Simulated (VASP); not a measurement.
# V (Fd-3m) in VASP: further runs

The runs below take V through density of states, electric field gradients, with PBE.

All numbers are computed with VASP 6.6.1; they aren't measurements. Logs are shortened: lines on timing, memory, paths and dates and some standing lists are left out, and cuts for length are marked.

### Step 1. Starting point

Symmetry: Fd-3m, No. 227, cubic system. The conventional cell has a = 5.467 Å, b = 5.467 Å, c = 5.467 Å, α = 90.00°, β = 90.00°, γ = 90.00°. V (site symmetry -43m) has 4 V at 2.37 Å as nearest neighbours.

This isn't the form of V at room conditions, which is bcc.

### Step 2. Density of states, PBE, collinear spin, typed start

POSCAR

```
V
1.0
    0.0000000000      2.7334772435      2.7334772435
    2.7334772435      0.0000000000      2.7334772435
    2.7334772435      2.7334772435      0.0000000000
V
2
Direct
    0.0000000000      0.0000000000      0.0000000000
    0.2500000000      0.2500000000      0.2500000000
```

INCAR.step1

```
PREC = Accurate
ENCUT = 520
EDIFF = 1E-7
ISMEAR = -1
SIGMA = 0.08
LREAL = F
LASPH = T
NELM = 150
ALGO = Normal
ISIF = 2
LWAVE = F
LCHARG = T
ISPIN = 2
MAGMOM = 1.5 1.5
LMAXMIX = 4
GGA = PE
NBANDS = 24
```

KPOINTS.step1

```
regular mesh
0
Gamma
  10 10 10
```

INCAR.step2

```
PREC = Accurate
ENCUT = 520
EDIFF = 1E-7
ISMEAR = -5
SIGMA = 0.08
LREAL = F
LASPH = T
NELM = 150
ALGO = Normal
ISIF = 2
LWAVE = F
LCHARG = F
ISPIN = 2
MAGMOM = 1.5 1.5
LORBIT = 11
LMAXMIX = 4
GGA = PE
NBANDS = 24
NEDOS = 2001
ICHARG = 11
```

KPOINTS.step2

```
regular mesh
0
Gamma
  15 15 15
```

Potentials or basis: VASP PAW PBE potentials, release 64 (V_sv).

Run with:

```
$ cat potpaw_PBE.64/V_sv/POTCAR > POTCAR
$ cp INCAR.step1 INCAR
$ cp KPOINTS.step1 KPOINTS
$ mpirun -np 1 vasp_std > vasp.out
$ cp INCAR.step2 INCAR
$ cp KPOINTS.step2 KPOINTS
$ mpirun -np 1 vasp_std > vasp.out
```

OUTCAR:

```text
PREC = Accurate
   ENCUT = 520
   EDIFF = 1E-7
   ISMEAR = -5
   LREAL = F
   LASPH = T
   NELM = 150
   ISIF = 2
   ISPIN = 2
   LORBIT = 11
   GGA = PE
   ICHARG = 11

 ion  position               nearest neighbor table
   1  0.000  0.000  0.000-   2 2.37   2 2.37   2 2.37   2 2.37
   2  0.250  0.250  0.250-   1 2.37   1 2.37   1 2.37   1 2.37

  LATTYP: Found a face centered cubic cell.
 ALAT       =     5.4669544870

  Lattice vectors:

 A1 = (   0.0000000000,   2.7334772435,   2.7334772435)
 A2 = (   2.7334772435,   0.0000000000,   2.7334772435)
 A3 = (   2.7334772435,   2.7334772435,   0.0000000000)

Analysis of symmetry for initial positions (statically):
=====================================================================
 Subroutine PRICEL returns:
 Original cell was already a primitive cell.

 Routine SETGRP: Setting up the symmetry group for a
 face centered cubic supercell.

 Subroutine GETGRP returns: Found 48 space group operations
 (whereof 24 operations were pure point group operations)
 out of a pool of 48 trial point group operations.

The static configuration has the point symmetry T_d .
 The point group associated with its full space group is O_h .

Analysis of symmetry for dynamics (positions and initial velocities):
=====================================================================
 Subroutine PRICEL returns:
 Original cell was already a primitive cell.

 Routine SETGRP: Setting up the symmetry group for a
 face centered cubic supercell.

 Subroutine GETGRP returns: Found 48 space group operations
 (whereof 24 operations were pure point group operations)
 out of a pool of 48 trial point group operations.

The dynamic configuration has the point symmetry T_d .
 The point group associated with its full space group is O_h .

Analysis of structural, dynamic, and magnetic symmetry:
=====================================================================
 Subroutine PRICEL returns:
 Original cell was already a primitive cell.

 Routine SETGRP: Setting up the symmetry group for a
 face centered cubic supercell.

 Subroutine GETGRP returns: Found 48 space group operations
 (whereof 24 operations were pure point group operations)
 out of a pool of 48 trial point group operations.

The overall configuration has the point symmetry T_d .
 The point group associated with its full space group is O_h .

 Subroutine INISYM returns: Found 48 space group operations
 (whereof 24 operations are pure point group operations),
 and found     1 'primitive' translations

----------------------------------------------------------------------------------------

                                     Primitive cell

  volume of cell :      40.8485

  direct lattice vectors                    reciprocal lattice vectors
     0.000000000  2.733477243  2.733477243    -0.182917199  0.182917199  0.182917199
     2.733477243  0.000000000  2.733477243     0.182917199 -0.182917199  0.182917199
     2.733477243  2.733477243  0.000000000     0.182917199  0.182917199 -0.182917199

  length of vectors
     3.865720590  3.865720590  3.865720590     0.316821882  0.316821882  0.316821882

  position of ions in fractional coordinates (direct lattice)
     0.000000000  0.000000000  0.000000000
     0.250000000  0.250000000  0.250000000

  ion indices of the primitive-cell ions
   primitive index   ion index
                 1           1
                 2           2

----------------------------------------------------------------------------------------

 KPOINTS: regular mesh

Automatic generation of k-mesh.
 Grid dimensions read from file:
 generate k-points for:   15   15   15

 Generating k-lattice:

  Cartesian coordinates                     Fractional coordinates (reciprocal lattice)
    -0.012194480  0.012194480  0.012194480     0.066666667  0.000000000  0.000000000
     0.012194480 -0.012194480  0.012194480     0.000000000  0.066666667  0.000000000
     0.012194480  0.012194480 -0.012194480     0.000000000  0.000000000  0.066666667

  Length of vectors
     0.021121459  0.021121459  0.021121459

  Shift w.r.t. Gamma in fractional coordinates (k-lattice)
     0.000000000  0.000000000  0.000000000

 TETIRR: Found    484 inequivalent tetrahedra from    20250

 Subroutine IBZKPT returns following result:
 ===========================================

 Found    120 irreducible k-points:

 Following reciprocal coordinates:
            Coordinates               Weight
  0.000000  0.000000  0.000000      1.000000
  0.066667  0.000000  0.000000      8.000000
  0.133333  0.000000  0.000000      8.000000
  0.200000  0.000000  0.000000      8.000000
  0.266667  0.000000  0.000000      8.000000
  0.333333  0.000000  0.000000      8.000000
[... 16 lines left out ...]
  0.133333  0.133333  0.000000      6.000000
  0.200000  0.133333  0.000000     24.000000
 [... further k-points ...]
   k-points           NKPTS =    120   k-points in BZ     NKDIM =    120   number of bands    NBANDS=     24
   number of dos      NEDOS =   2001   number of ions     NIONS =      2
   total plane-waves  NPLWV =  27000
   dimension x,y,z NGX =    30 NGY =   30 NGZ =   30
   dimension x,y,z NGXF=    60 NGYF=   60 NGZF=   60
   ions per type =               2
   NGX,Y,Z   is equivalent  to a cutoff of  12.90, 12.90, 12.90 a.u.
   NGXF,Y,Z  is equivalent  to a cutoff of  25.80, 25.80, 25.80 a.u.
 SYSTEM =  unknown system
   PREC   = accura    normal or accurate (medium, high low for compatibility)
   ISTART =      0    job   : 0-new  1-cont  2-samecut
   ICHARG =     11    charge: 1-file 2-atom 10-const
   ISPIN  =      2    spin polarized calculation?
   LNONCOLLINEAR =      F non collinear calculations
   LSORBIT =      F    spin-orbit coupling
   LASPH  =      T    aspherical Exc in radial PAW
   ENCUT  =  520.0 eV  38.22 Ry    6.18 a.u.   7.19  7.19  7.19*2*pi/ulx,y,z
   NELM   =    150;   NELMIN=  2; NELMDL=  0     # of ELM steps
   EDIFF  = 0.1E-06   stopping-criterion for ELM
   LREAL  =      F    real-space projection
   EDIFFG = 0.1E-05   stopping-criterion for IOM
   NSW    =      0    number of steps for IOM
   IBRION =     -1    ionic relax: 0-MD 1-quasi-New 2-CG
   NFREE  =      0    steps in history (QN), initial steepest desc. (CG)
   ISIF   =      2    stress and relaxation
   ISYM   =      2    0-nonsym 1-usesym 2-fastsym
   POTIM  = 0.5000    time-step for ionic-motion
   TEBEG  =    0.0;   TEEND  =   0.0 temperature during run
   PSTRESS=    0.0 pullay stress
   NELECT =      26.0000    total number of electrons
   NUPDOWN=      -1.0000    fix difference up-down
   EMIN   =  10.00;   EMAX   =-10.00  energy-range for DOS
   EFERMI =   0.00;   METHOD = LEGACY
   ISMEAR =    -5;   SIGMA  =   0.08  broadening in eV -4-tet -1-fermi 0-gaus
   EFERMI_NEDOS =   21; number of points for ismear=-14 and -15
   IALGO  =     38    algorithm
   IMIX   =      4    mixing-type and parameters
     AMIX     =   0.40;   BMIX     =  1.00
     AMIX_MAG =   1.60;   BMIX_MAG =  1.00
  volume/ion in A,a.u.               =      20.42       137.83
  Fermi-wavevector in a.u.,A,eV,Ry     =   1.408231  2.661170 26.981901  1.983114
  Thomas-Fermi vector in A             =   2.530409
   LORBIT       =     11    0 simple, 1 ext, 2 COOP (PROOUT), +10 PAW based schemes
   GGA     = PE    functional components
   LHFCALC =     F    Hartree Fock is set to
   AEXX    =    0.0000 exact exchange contribution
   IVDW    =     0    specifies the selected vdW correction
   LEPSILON=     F    determine dielectric tensor
   LRPA    =     F    only Hartree local field effects (RPA)
 spin polarized calculation
 Fermi weights with tetrahedron method with Bloechl corrections
  energy-cutoff  :      520.00
  volume of cell :       40.85
 maximum number of plane-waves:      1113
 NGX is ok and might be reduce to    30

 number of electron      25.9999990 magnetization       3.7476620

 Free energy of the ion-electron system (eV)
  ---------------------------------------------------
  ext. energy  EPLUGINS =         0.00000000
  ---------------------------------------------------
  free energy    TOTEN  =       -13.39581448 eV

  energy without entropy =      -13.39581448  energy(sigma->0) =      -13.39581448

 E-fermi :   5.3979     XC(G=0): -10.4504

 val. band max:        5.4277957659   @ k =   0.4000   0.2000   0.0000
 cond. band min:       5.3764796936   @ k =  -0.4667   0.2667   0.0000
 fundamental gap:     -0.0513160723
 Fermi energy:         5.3978961735

 spin component 1

 k-point     1 :       0.0000    0.0000    0.0000
  band No.  band energies     occupation
      1     -59.2350      1.00000
      2     -58.7809      1.00000
      3     -33.2565      1.00000
      4     -33.2565      1.00000
      5     -33.2565      1.00000
      6     -32.5806      1.00000
[... 16 lines left out ...]
     23      17.6947      0.00000
     24      17.6947      0.00000
[... 598 lines left out ...]
      2     -58.8139      1.00000
      3     -33.3026      1.00000
      4     -33.3025      1.00000
      5     -33.2154      1.00000
      6     -32.6261      1.00000
[... 16 lines left out ...]
     23      16.2102      0.00000
     24      16.9026      0.00000

 [... further k-points ...]

 spin component 2

 k-point     1 :       0.0000    0.0000    0.0000
  band No.  band energies     occupation
      1     -57.7422      1.00000
      2     -57.3005      1.00000
      3     -31.7600      1.00000
      4     -31.7600      1.00000
      5     -31.7600      1.00000
      6     -31.1151      1.00000
[... 16 lines left out ...]
     23      18.0179      0.00000
     24      18.6963      0.00000
[... 598 lines left out ...]
      2     -57.3325      1.00000
      3     -31.8072      1.00000
      4     -31.8070      1.00000
      5     -31.7214      1.00000
      6     -31.1587      1.00000
[... 16 lines left out ...]
     23      17.3312      0.00000
     24      17.8503      0.00000

 [... further k-points ...]
[... 5 lines left out ...]
  --------------------------------------------------------------------------------------
  -------------------------------------------------------------------------------------
  Total       -0.0061060     -0.0061060     -0.0061060      0.0000000     -0.0000000     -0.0000000
  in kB       -0.2394935     -0.2394935     -0.2394935      0.0000000     -0.0000000     -0.0000000
  external PRESSURE =      -0.2394935 kB  Pullay stress =       0.0000000 kB

 VOLUME and BASIS-vectors are now :
 -----------------------------------------------------------------------------
  energy-cutoff  :      520.00
  volume of cell :       40.85
      direct lattice vectors                 reciprocal lattice vectors
     0.000000000  2.733477243  2.733477243    -0.182917199  0.182917199  0.182917199
     2.733477243  0.000000000  2.733477243     0.182917199 -0.182917199  0.182917199
     2.733477243  2.733477243  0.000000000     0.182917199  0.182917199 -0.182917199

 POSITION                                       TOTAL-FORCE (eV/Angst)
 -----------------------------------------------------------------------------------
      0.00000      0.00000      0.00000        -0.000000     -0.000000     -0.000000
      1.36674      1.36674      1.36674         0.000000      0.000000      0.000000
 -----------------------------------------------------------------------------------
    total drift:                                0.000000     -0.000000      0.000000

  FREE ENERGIE OF THE ION-ELECTRON SYSTEM (eV)
  ---------------------------------------------------
  free  energy   TOTEN  =       -13.3958144827 eV

  energy  without entropy=      -13.3958144827  energy(sigma->0) =      -13.39581448

 total charge

# of ion       s       p       d       tot
------------------------------------------
    1        2.344   6.103   3.211  11.658
    2        2.344   6.103   3.211  11.658
--------------------------------------------------
tot          4.688  12.205   6.423  23.316

 magnetization (x)

# of ion       s       p       d       tot
------------------------------------------
    1        0.092   0.084   1.552   1.729
    2        0.092   0.084   1.552   1.729
--------------------------------------------------
tot          0.184   0.169   3.105   3.458
```

Run time: 3 min. Hardware: 1 thread of Intel Xeon Platinum 8488C (Sapphire Rapids), shared host; peak memory 0.28 GiB.

What came out:

```yaml
Net_moment: 3.75 μB per cell
Site_moments: V +1.73 μB
Valence_electrons_inside_the_program's_atomic_spheres: V 11.66
```

States per cell in windows of 1 eV (zero at the Fermi level; states under -8 eV left out):
| from (eV) | up | down | V1_d_up | V2_d_up | V1_d_down | V2_d_down | V1_p_up | V2_p_up |
| --- | --- | --- | --- | --- | --- | --- | --- | --- |
| -8.0 | 0.00 | 0.00 | 0.00 | 0.00 | 0.00 | 0.00 | 0.00 | 0.00 |
| -7.0 | 0.00 | 0.00 | 0.00 | 0.00 | 0.00 | 0.00 | 0.00 | 0.00 |
| -6.0 | 0.02 | 0.00 | 0.00 | 0.00 | 0.00 | 0.00 | 0.00 | 0.00 |
| -5.0 | 0.12 | 0.04 | 0.00 | 0.00 | 0.00 | 0.00 | 0.00 | 0.00 |
| -4.0 | 0.26 | 0.15 | 0.01 | 0.01 | 0.00 | 0.00 | 0.01 | 0.01 |
| -3.0 | 1.50 | 0.26 | 0.47 | 0.47 | 0.01 | 0.01 | 0.01 | 0.01 |
| -2.0 | 2.97 | 1.27 | 1.17 | 1.17 | 0.33 | 0.33 | 0.03 | 0.03 |
| -1.0 | 2.19 | 1.46 | 0.78 | 0.78 | 0.51 | 0.51 | 0.07 | 0.07 |
| 0.0 | 1.03 | 2.89 | 0.41 | 0.41 | 1.15 | 1.15 | 0.02 | 0.02 |
| 1.0 | 1.22 | 1.67 | 0.48 | 0.48 | 0.64 | 0.64 | 0.03 | 0.03 |
| 2.0 | 1.85 | 1.24 | 0.83 | 0.83 | 0.47 | 0.47 | 0.02 | 0.02 |
| 3.0 | 0.60 | 1.82 | 0.17 | 0.17 | 0.78 | 0.78 | 0.03 | 0.03 |
| 4.0 | 0.53 | 0.92 | 0.10 | 0.10 | 0.34 | 0.34 | 0.05 | 0.05 |
| 5.0 | 0.50 | 0.58 | 0.07 | 0.07 | 0.12 | 0.12 | 0.05 | 0.05 |
| 6.0 | 0.43 | 0.49 | 0.06 | 0.06 | 0.08 | 0.08 | 0.05 | 0.05 |
| 7.0 | 0.38 | 0.45 | 0.05 | 0.05 | 0.07 | 0.07 | 0.05 | 0.05 |

Caveat: tetrahedron occupations give inexact forces and stress in metals.

(Part 1 of 2 ends here.)
